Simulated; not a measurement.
# How far is this BP from the hull?

All numbers below come from an electronic-structure code, DFT PBE, scalar-relativistic, plane waves, PAW. All cells share a 420 eV cutoff and Γ-centred k meshes spaced at most about 0.3 Å⁻¹ (2π included). No spin polarisation.

Formation energies are uncorrected and refer to the elements' standard structures at the same level. The references include black phosphorus.

Temperature and zero-point effects are left out. The reference form of P is held partly by dispersion forces, which this level lacks.

The competitors are the elements and 2 reference phases of this chemical system (from databases or known types: B6P, BP), relaxed at the same level; other known phases may be missing.

The candidate was reached from: 4-connected net, two elements spread over the vertices.

```xyz
10
Lattice="4.3402 0.0000 0.0000 0.1748 5.2696 0.0000 2.0523 0.0105 5.5909" Properties=species:S:1:pos:R:3 pbc="T T T"
B     5.2417    1.3431    4.9725
B     5.6979    2.6498    3.7959
B     4.4626    1.3354    3.3571
B     4.4290    3.9712    3.2017
B     3.9977    0.0128    4.5077
P     5.3736    3.9370    5.1708
P     2.2356    2.4104    0.7689
P     0.9144    0.0228    2.1295
P     2.4096    0.2085    5.5788
P     3.0606    2.6210    2.8583
```

Q: Where does it stand against these competitors?

A: Not the lowest form: another structure of the same formula lies lower. Its formation energy is 0.168 eV/atom. The lowest competing phase at this composition is this:

```json
{"phase": "BP", "space group": "F-43m (No. 216)", "source": "Materials Project", "share of atoms": "1.0000", "ΔE_f (eV/atom)": "-0.429"}
```

The candidate lies 0.60 eV/atom above this phase. The candidate matches no cell in the subsets of the Crystallography Open Database and the Materials Project at hand. The margin is far too high for a likely synthesis. It holds B–B chains (shortest 1.79 Å) and P–P units of three or more atoms (shortest 2.21 Å).
